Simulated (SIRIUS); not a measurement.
# Si3S (P-6m2) in SIRIUS: reference runs

Reference runs on Si3S: the cell as given and a disturbed copy.

All numbers are computed with SIRIUS 7.12.0; they aren't measurements. Logs are shortened: lines on timing, memory, paths and dates and some standing lists are left out, and cuts for length are marked. The log counts tension as positive stress, the text compression.

## (1) Starting point

It takes space group P-6m2 (No. 187, hexagonal). Conventional cell: a = 2.945 Å, b = 2.945 Å, c = 7.459 Å, α = 90.00°, β = 90.00°, γ = 120.00°. Si (site symmetry 3m) has 3 S at 2.26 Å as nearest neighbours. Si (site symmetry -6m2) has 12 Si at 2.82 to 2.94 Å as nearest neighbours. Around S (site symmetry -6m2) lie 6 Si at 2.26 Å.

The cell was built by a generator and needn't be a form met in nature.

## (2) Single point, PBE

Input file sirius.json:

```json
{
  "control": {
    "processing_unit": "cpu",
    "verbosity": 2,
    "num_bands_to_print": 16,
    "print_forces": true,
    "print_stress": true
  },
  "parameters": {
    "electronic_structure_method": "pseudopotential",
    "xc_functionals": ["XC_GGA_X_PBE", "XC_GGA_C_PBE"],
    "gk_cutoff": 7.3,
    "pw_cutoff": 14.6,
    "ngridk": [10, 10, 4],
    "shiftk": [0, 0, 0],
    "smearing": "fermi_dirac",
    "smearing_width": 0.0018374661,
    "num_bands": 16,
    "num_mag_dims": 0,
    "num_dft_iter": 100,
    "energy_tol": 1e-08,
    "density_tol": 1e-06
  },
  "iterative_solver": {
    "type": "davidson",
    "min_tolerance": 1e-10
  },
  "mixer": {
    "type": "anderson",
    "beta": 0.7,
    "max_history": 8
  },
  "settings": {
    "tol_ne": 1e-10,
    "pseudo_grid_cutoff": 6.5
  },
  "unit_cell": {
    "lattice_vectors": [
      [5.564968160618, 0.0, 0.0],
      [-2.782484089758, 4.819403797923, 0.0],
      [0.0, 0.0, 14.094628408643]
    ],
    "atom_coordinate_units": "lattice",
    "atom_types": ["Si", "S"],
    "atom_files": {
      "Si": "Si.json",
      "S": "S.json"
    },
    "atoms": {
      "Si": [
        [0.0, 0.0, 0.69888026],
        [0.0, 0.0, 0.30111974],
        [0.33333333, 0.66666667, 0.0]
      ],
      "S": [
        [0.33333333, 0.66666667, 0.5]
      ]
    }
  }
}
```

Potentials or basis: PseudoDojo 0.4.1 PBE standard (scalar relativistic).

Started as:

```bash
$ upf_to_json Si.upf
$ upf_to_json S.upf
$ OMP_NUM_THREADS=1 sirius.scf --input=sirius.json --output=out.json --task=0
```

The log of the run:

```text
[info] SIRIUS version : 7.12.0
[info] number of MPI ranks           : 1
[info] MPI grid                      : 1 1
[info] maximum number of OMP threads : 1
[fft] FFT context for density and potential
[fft] =====================================
[fft]   comm size                             : 1
[fft]   plane wave cutoff                     : 14.6
[fft]   grid size                             : 30 30 72   total : 64800
[fft]   grid limits                           : -14 15   -14 15   -35 36
[fft]   number of G-vectors within the cutoff : 9930
[fft]   local number of G-vectors             : 9930
[fft]   number of G-shells                    : 1093
[fft] FFT context for coarse grid
[fft] =====================================
[fft]   comm size                             : 1
[fft]   plane wave cutoff                     : 14.6
[fft]   grid size                             : 30 30 72   total : 64800
[fft]   grid limits                           : -14 15   -14 15   -35 36
[fft]   number of G-vectors within the cutoff : 9930
[fft]   local number of G-vectors             : 9930
[fft]   number of G-shells                    : 1093
[unit cell] lattice vectors
[unit cell]   a1 :       5.5649681606      0.0000000000      0.0000000000
[unit cell]   a2 :      -2.7824840898      4.8194037979      0.0000000000
[unit cell]   a3 :       0.0000000000      0.0000000000     14.0946284086
[unit cell] reciprocal lattice vectors
[unit cell]   b1 :       1.1290604233      0.6518633416     -0.0000000000
[unit cell]   b2 :       0.0000000000      1.3037266788      0.0000000000
[unit cell]   b3 :       0.0000000000     -0.0000000000      0.4457858075
[unit cell] unit cell volume :       378.01551935 [a.u.^3]
[unit cell] 1/sqrt(omega)    :         0.05143339
[unit cell] MT volume        :         0.00000000 ( 0.00%)
[unit cell] IT volume        :       378.01551935 (100.00%)
[unit cell] number of atom types : 2
[unit cell] type id : 0 symbol : Si mt_radius :  15.090000 num_atoms : 3
[unit cell] type id : 1 symbol :  S mt_radius :  11.450000 num_atoms : 1
[unit cell] total number of atoms : 4
[unit cell] number of symmetry classes : 3
[unit cell] number of PAW atoms : 0
[unit cell] atom id  type id  class id             position                      vector_field
[unit cell] ------------------------------------------------------------------------------------------
[unit cell]      0        0        0      0.00000   0.00000   0.69888      0.00000   0.00000   0.00000
[unit cell]      1        0        0      0.00000   0.00000   0.30112      0.00000   0.00000   0.00000
[unit cell]      2        0        1      0.33333   0.66667   0.00000      0.00000   0.00000   0.00000
[unit cell]      3        1        2      0.33333   0.66667   0.50000      0.00000   0.00000   0.00000
[unit cell] atom id         position (Cartesian, a.u.)
[unit cell] ---------------------------------------------
[unit cell]      0       0.000000    0.000000    9.850458
[unit cell]      1       0.000000    0.000000    4.244171
[unit cell]      2      -0.000000    3.212936    0.000000
[unit cell]      3      -0.000000    3.212936    7.047314
[unit cell] class id : 0 atom id : 0 1
[unit cell] class id : 1 atom id : 2
[unit cell] class id : 2 atom id : 3
[unit cell] minimum bond length:     4.263868
[unit cell] total number of pseudo wave-functions: 16
[sym] space group number   : 187
[sym] international symbol : P-6m2
[sym] Hall symbol          : P -6 2
[sym] space group transformation matrix :
[sym]   1.0000 -0.0000  0.0000
[sym]   0.0000  1.0000  0.0000
[sym]   0.0000  0.0000  1.0000
[sym] space group origin shift :
[sym]   0.6667  0.3333  0.0000
[sym] number of space group operations  : 12
[sym] number of magnetic group operations : 12
[sym] metric tensor error: 1.0517e-07
[sym] rotation matrix error: 3.9212e-09
[sym] symmetry operations
[... 213 lines left out ...]
[find] | SCF iteration   4 out of 100|
[diagonalize] iterative solver tolerance (occupied, empty): 0.000625 0.000625
[diagonalize] average number of iterations: 1.5
[find] Total energy                   :     -23.61756198 (Ha),     -47.23512395 (Ry)
[... 116 lines left out ...]
[find] | SCF iteration  19 out of 100|
[diagonalize] iterative solver tolerance (occupied, empty): 4.42848e-09 4.42848e-09
[diagonalize] average number of iterations: 2.02381
[find] Total energy                   :     -23.61776428 (Ha),     -47.23552856 (Ry)
[find] Free energy (E-TS)             :     -23.61816958 (Ha),     -47.23633916 (Ry)
[find] band gap (eV)                  :       0.00000000
[find] Efermi                         :       0.42901227
[find] iteration : 19, RMS (target) : 1.5312e-06 (1.0000e-06) , energy difference (target) : -2.0838e-09 (1.0000e-08)
[find] bands are converged : true
[find] iterative solver converged : false
[find] +------------------------------+
[find] | SCF iteration  20 out of 100|
[find] +------------------------------+
[diagonalize] iterative solver tolerance (occupied, empty): 2.21424e-09 2.21424e-09
[diagonalize] average number of iterations: 1.95238
[diagonalize] Lowest band energies
[diagonalize] ik:    0   -0.296373   -0.058824   -0.011496    0.207531    0.240935    0.327943    0.327943    0.544835    0.571213    0.571213    0.597922    0.626144    0.626144    0.677051    0.681511    0.681511
[diagonalize] ik:    1   -0.289249   -0.051170   -0.003531    0.214315    0.245913    0.282131    0.314647    0.533792    0.540423    0.591573    0.592356    0.598860    0.618917    0.620499    0.656302    0.680514
[diagonalize] ik:    2   -0.268242   -0.028422    0.020158    0.184857    0.233815    0.275262    0.287181    0.437856    0.474932    0.505494    0.557143    0.595737    0.612393    0.664947    0.669437    0.676208
[diagonalize] ik:    3   -0.234899    0.008540    0.056789    0.096099    0.258450    0.261300    0.311883    0.345359    0.375275    0.458095    0.523965    0.566147    0.570032    0.605813    0.620719    0.664717
[diagonalize] ik:    4   -0.194723    0.012987    0.056390    0.116313    0.227320    0.244098    0.278067    0.332119    0.362309    0.434563    0.496659    0.503416    0.522550    0.546035    0.598188    0.642852
[diagonalize] ...
[diagonalize] ik:   37   -0.173695   -0.008516    0.073862    0.172208    0.196499    0.209695    0.257104    0.310231    0.344841    0.413154    0.478230    0.519166    0.553788    0.572581    0.597494    0.627053
[diagonalize] ik:   38   -0.215707    0.015360    0.077701    0.135618    0.176193    0.195313    0.305931    0.374179    0.425544    0.473269    0.476944    0.507787    0.521984    0.545894    0.601170    0.658751
[diagonalize] ik:   39   -0.178051    0.022551    0.064226    0.138861    0.178000    0.241749    0.244972    0.330958    0.360254    0.397234    0.449542    0.484301    0.548677    0.579979    0.601617    0.676096
[diagonalize] ik:   40   -0.156548   -0.006651    0.100922    0.127066    0.177431    0.229023    0.293944    0.309517    0.326877    0.336678    0.440315    0.476419    0.583796    0.585526    0.622962    0.633912
[diagonalize] ik:   41   -0.150593    0.006311    0.089552    0.108118    0.194942    0.245160    0.270392    0.300829    0.335742    0.362989    0.388555    0.425680    0.594088    0.621719    0.646889    0.670863
[find] Charges and magnetic moments
[find] --------------------------------------------------------------------------------
[find] total charge          : 18.000000
[find] Energy
[find] --------------------------------------------------------------------------------
[find] valence_eval_sum               :       2.93240804
[find] <rho|V^{XC}>                   :      -8.16858599
[find] <rho|E^{XC}>                   :      -8.01163913
[find] <mag|B^{XC}>                   :       0.00000000
[find] <rho|V^{H}>                    :       6.85753103
[find] one-electron contribution      :       4.24346300 (Ha),       8.48692600 (Ry)
[find] hartree contribution           :       3.42876552
[find] xc contribution                :      -8.01163913
[find] ewald contribution             :     -23.27835593
[find] PAW contribution               :       0.00000000
[find] smearing (-TS)                 :      -0.00040530
[find] SCF correction                 :       0.00000226
[find] Total energy                   :     -23.61776428 (Ha),     -47.23552856 (Ry)
[find] Free energy (E-TS)             :     -23.61816958 (Ha),     -47.23633916 (Ry)
[find] band gap (eV)                  :       0.00000000
[find] Efermi                         :       0.42901230
[find] iteration : 20, RMS (target) : 6.8128e-07 (1.0000e-06) , energy difference (target) : -2.0835e-09 (1.0000e-08)
[find] bands are converged : true
[find] iterative solver converged : false
[find] converged after 21 SCF iterations!
[find] Charges and magnetic moments
[find] --------------------------------------------------------------------------------
[find] total charge          : 18.000000
[find] Energy
[find] --------------------------------------------------------------------------------
[find] valence_eval_sum               :       2.93240804
[find] <rho|V^{XC}>                   :      -8.16858599
[find] <rho|E^{XC}>                   :      -8.01163913
[find] <mag|B^{XC}>                   :       0.00000000
[find] <rho|V^{H}>                    :       6.85753103
[find] one-electron contribution      :       4.24346300 (Ha),       8.48692600 (Ry)
[find] hartree contribution           :       3.42876552
[find] xc contribution                :      -8.01163913
[find] ewald contribution             :     -23.27835593
[find] PAW contribution               :       0.00000000
[find] smearing (-TS)                 :      -0.00040530
[find] SCF correction                 :       0.00000226
[find] Total energy                   :     -23.61776428 (Ha),     -47.23552856 (Ry)
[find] Free energy (E-TS)             :     -23.61816958 (Ha),     -47.23633916 (Ry)
[find] band gap (eV)                  :       0.00000000
[find] Efermi                         :       0.42901230
[ground_state] === stress tensor components [kbar] ===
[ground_state] === stress_kin ===
[ground_state] -4648.645442   -0.000009   -0.000000
[ground_state]    -0.000009-4648.645443    0.000000
[ground_state]    -0.000000    0.000000-4696.055586
[ground_state] === stress_har ===
[ground_state] -2281.259895   -0.000004    0.000000
[ground_state]    -0.000004-2281.259895   -0.000000
[ground_state]     0.000000   -0.000000 1893.905780
[ground_state] === stress_ewald ===
[ground_state]  4541.402728    0.000009    0.000000
[ground_state]     0.000009 4541.402729    0.000000
[ground_state]     0.000000    0.000000 9034.778395
[ground_state] === stress_vloc ===
[ground_state]  3942.633939    0.000008    0.000000
[ground_state]     0.000008 3942.633940   -0.000000
[ground_state]     0.000000   -0.000000-4841.769200
[ground_state] === stress_xc ===
[ground_state]   141.136010    0.000000    0.000000
[ground_state]     0.000000  141.136010    0.000000
[ground_state]     0.000000    0.000000  136.668110
[ground_state] === stress_core ===
[ground_state]  1591.306400    0.000003    0.000000
[ground_state]     0.000003 1591.306401   -0.000000
[ground_state]     0.000000   -0.000000 1592.224971
[ground_state] === stress_nonloc ===
[ground_state] -3426.732392   -0.000007    0.000000
[ground_state]    -0.000007-3426.732393    0.000000
[ground_state]     0.000000    0.000000-3406.114913
[ground_state] === stress_us_nl ===
[ground_state] -3426.732392   -0.000007    0.000000
[ground_state]    -0.000007-3426.732393    0.000000
[ground_state]     0.000000    0.000000-3406.114913
[ground_state] === stress_total ===
[ground_state]  -140.158651   -0.000000   -0.000000
[ground_state]    -0.000000 -140.158651    0.000000
[ground_state]    -0.000000    0.000000 -286.362442
[ground_state] ==== total Forces in Ha/bohr =====
[ground_state] atom:    0, force:      -0.0000000     -0.0000000      0.0822140
[ground_state] atom:    1, force:      -0.0000000     -0.0000000     -0.0822140
[ground_state] atom:    2, force:       0.0000000      0.0000000      0.0000000
[ground_state] atom:    3, force:       0.0000000      0.0000000      0.0000000
[ground_state] ==== ultrasoft contribution from Qij =====
[ground_state] atom:    0, force:       0.0000000      0.0000000      0.0000000
[ground_state] atom:    1, force:       0.0000000      0.0000000      0.0000000
[ground_state] atom:    2, force:       0.0000000      0.0000000      0.0000000
[ground_state] atom:    3, force:       0.0000000      0.0000000      0.0000000
[ground_state] ==== non-local contribution from Beta-projector =====
[ground_state] atom:    0, force:      -0.0000000      0.0000000      0.0022026
[ground_state] atom:    1, force:      -0.0000000      0.0000000     -0.0022026
[ground_state] atom:    2, force:       0.0000000      0.0000000      0.0000000
[ground_state] atom:    3, force:       0.0000000      0.0000000      0.0000000
[ground_state] ==== contribution from local potential =====
[ground_state] atom:    0, force:       0.0000000      0.0000000     -2.2479963
[ground_state] atom:    1, force:       0.0000000      0.0000000      2.2479963
[ground_state] atom:    2, force:       0.0000000      0.0000000      0.0000000
[ground_state] atom:    3, force:       0.0000000     -0.0000000      0.0000000
[ground_state] ==== contribution from core density =====
[ground_state] atom:    0, force:       0.0000000     -0.0000000     -0.0023825
[ground_state] atom:    1, force:       0.0000000     -0.0000000      0.0023825
[ground_state] atom:    2, force:       0.0000000      0.0000000      0.0000000
[ground_state] atom:    3, force:       0.0000000      0.0000000      0.0000000
[ground_state] ==== Ewald forces from ions =====
[ground_state] atom:    0, force:       0.0000000     -0.0000000      2.3303896
[ground_state] atom:    1, force:       0.0000000     -0.0000000     -2.3303896
[ground_state] atom:    2, force:       0.0000000      0.0000000      0.0000000
[ground_state] atom:    3, force:       0.0000000      0.0000000      0.0000000
[~DFT_ground_state] local op. applied: 30327
[~DFT_ground_state] evp. work count: 7800.25
[~DFT_ground_state] number of iterative solver steps: 1972
```

Run time: 24 s. Hardware: 1 thread of AMD EPYC 9R45 (Zen 5), shared host; peak memory 0.35 GiB.

Results:

- Free energy: -642.6831 eV
- Pressure: 18.9 GPa
- Largest force: 4.228 eV/Å
- Band gap on the k mesh: none (metal or under the smearing width)

Forces in eV/Å, atoms in the order of the input:
```
Si   0.000  0.000  4.228
Si   0.000  0.000 -4.228
Si   0.000  0.000  0.000
S    0.000  0.000  0.000
```

Caveat: so large a pressure means that the cell lies far from this level's equilibrium, or that cutoff or potentials fall short; forces of over 1 eV/Å show positions far from the minimum, so gaps and moduli don't describe the material at rest.

(Part 1 of 2 ends here.)
